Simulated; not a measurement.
## Strain and the gap of Li2S (antifluorite)

Li2S built on the antifluorite prototype, relaxed with r2SCAN in a PAW code. The symmetry is Fm-3m (No. 225, cubic); a = 5.691 Å in the conventional setting, 15.36 Å³ an atom. S is surrounded by 8 Li at 2.46 Å; Li is surrounded by 4 S at 2.46 Å.

The axes x, y and z are those of this cell:
```xyz
3
Lattice="0.0000 2.8453 2.8453 2.8453 0.0000 2.8453 2.8453 2.8453 0.0000" Properties=species:S:1:pos:R:3 pbc="T T T"
S     0.0000    0.0000    0.0000
Li    1.4226    1.4226    1.4226
Li    4.2679    4.2679    4.2679
```

Unstrained: With PBE the valence top lies at Γ and the conduction bottom at X, 3.389 eV higher; the smallest vertical gap, at Γ, is 4.286 eV. With r2SCAN the valence top lies at Γ and the conduction bottom at X, 3.874 eV higher; the smallest vertical gap, at Γ, is 4.958 eV. With HSE06 the valence top lies at Γ and the conduction bottom at X, 4.335 eV higher; the smallest vertical gap, at Γ, is 5.342 eV. Meshes: PBE 8×8×8, r2SCAN 8×8×8, HSE06 6×6×6. Strains are changes of length per length. After each strain the atoms were relaxed again with r2SCAN within the symmetry that the strain leaves, so tilts or polar shifts that break it weren't tested; points keep the names that they have in the unstrained zone. The values are computed, spin-unpolarised, and not measurements.

Changes of the least gap in eV (an overlap counts as a negative gap):
```tsv
strain	volume change (%)	space group	PBE	r2SCAN	HSE06	energy rise, r2SCAN (meV/atom)
uniaxial +1.5 % along x	+1.5	I4/mmm	-0.028	-0.030	-0.029	0.9
isotropic +4.0 % on every length	+12.5	Fm-3m	+0.053	+0.048	+0.044	26.1
epitaxial +2.5 % in the xy plane, free normal strain -1.04 %	+4.0	I4/mmm	-0.137	-0.143	-0.142	5.7
isotropic -1.0 % on every length	-3.0	Fm-3m	-0.021	-0.020	-0.019	1.9
epitaxial -3.0 % in the xy plane, free normal strain +1.40 %	-4.6	I4/mmm	-0.156	-0.157	-0.155	9.0
```

Uniaxial +1.5 % along x, other directions held. HSE06: the gap goes from 4.335 to 4.306 eV (-0.029 eV); with r2SCAN the top three valence levels at Γ, degenerate before, become 2+1 from the top over 51 meV. Stress change with r2SCAN, compression positive: xx -1.30, yy -0.27, zz -0.27 GPa.

Isotropic +4.0 % on every length. HSE06: the gap goes from 4.335 to 4.379 eV (+0.044 eV). Stress change with r2SCAN, compression positive: xx -3.97, yy -3.97, zz -3.97 GPa. For HSE06, dE_g/d ln V = 0.4 eV over this step.

Epitaxial +2.5 % in the xy plane, free normal strain -1.04 %. HSE06: the gap goes from 4.335 to 4.193 eV (-0.142 eV); the X points, equivalent before, split by 139 meV, and the conduction bottom lies at those like (1/2, 1/2, 0); with r2SCAN the top three valence levels at Γ, degenerate before, become 1+2 from the top over 107 meV. Stress change with r2SCAN, compression positive: xx -2.30, yy -2.30, zz 0.00 GPa.

Isotropic -1.0 % on every length. HSE06: the gap goes from 4.335 to 4.316 eV (-0.019 eV). Stress change with r2SCAN, compression positive: xx +1.35, yy +1.35, zz +1.35 GPa. For HSE06, dE_g/d ln V = 0.6 eV over this step.

Epitaxial -3.0 % in the xy plane, free normal strain +1.40 %. HSE06: the gap goes from 4.335 to 4.180 eV (-0.155 eV); with r2SCAN the top three valence levels at Γ, degenerate before, become 2+1 from the top over 168 meV. Stress change with r2SCAN, compression positive: xx +3.25, yy +3.25, zz 0.00 GPa.

The meshes of the hybrids are coarse, so their gaps aren't converged to the digits shown.

The splittings at Γ are without spin-orbit coupling, which regroups them where it is of like size or larger.

Wall-clock times with 3 atoms in the input: PBE single point (6 runs), 0.81 to 1.3 s each; r2SCAN single point (6 runs), 1.8 to 3.5 s each; HSE06 single point (6 runs), 42 to 51 s each. They ran on 2 threads of Arm Neoverse V1. Launch command: `dft run input.yaml --threads 2 --pin off --max-ram 2211MiB --backend cpu --events-out ev --progress --plain --runs-dir out`. Each time covers all that its run computed. The hosts were shared with other jobs. The program was a development build.
